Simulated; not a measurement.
The calculation used an electronic-structure code, DFT PBE, scalar-relativistic, plane waves, PAW. All cells share a 420 eV cutoff and Γ-centred k meshes spaced at most about 0.3 Å⁻¹ (about 0.25 or finer for metals, 2π included). No spin polarisation.

All energies are static (0 K, no zero-point motion).

**Question.** Which of these relaxed structures of LiZr3N2 is the lowest in energy?
A. Space group P4/mmm (No. 123), tetragonal, a = 3.060 Å, c = 8.644 Å. Li has 2 N at 2.66 Å, 8 Zr at 2.71 Å and 4 Li at 3.06 Å; around Zr on a site of symmetry 4mm lie 4 N at 2.39 Å, 1 Zr at 2.68 Å, 4 Li at 2.71 Å, 4 Zr at 3.06 Å and 1 Zr at 3.28 Å; Zr on a site of symmetry 4/mmm has 2 Zr at 2.68 Å, 8 N at 2.73 Å and 4 Zr at 3.06 Å; N has 4 Zr at 2.39 Å, 1 Li at 2.66 Å and 4 Zr at 2.73 Å.
B. Space group Cmmm (No. 65), orthorhombic, a = 6.079 Å, b = 11.205 Å, c = 3.129 Å. Around Li lie 2 Zr at 2.71 Å, 2 Li at 3.13 Å, 4 Zr at 3.42 Å and 8 N at 3.55 Å; around Zr on a site of symmetry m2m lie 4 N at 2.18 Å, 1 Li at 2.71 Å and 6 Zr at 3.04–3.29 Å; Zr on a site of symmetry mmm has 6 Zr at 3.13–3.29 Å, 4 N at 3.19 Å and 4 Li at 3.42 Å; N has 4 Zr at 2.18 Å, 4 N at 3.04–3.13 Å, 2 Zr at 3.19 Å and 4 Li at 3.55 Å.

**Answer.** B. The other, A, lies 231 meV/atom higher. Counting N atoms around Li and Zr (those within 1.25 times the shortest such distance or 1.15 times the sum of covalent radii, 1.27 where that leaves under three; the shortest distance is added where it exceeds 1.18 times the sum of covalent radii; a slash parts the counts of unlike sites): B has Li 8 from 3.6 Å, Zr 4/4 from 3.2 Å; A has Li 2 from 2.7 Å, Zr 4/8. Both come from invented guesses. The lowest form computed isn't among them: it has space group P6/mmm (No. 191), 15.9 Å³/atom and lies 253 meV/atom below the best shown.

Cells relaxed within their symmetry can be saddle points. Some structure types and database cells were kept out of the candidates from the start, so a known form may be missing.
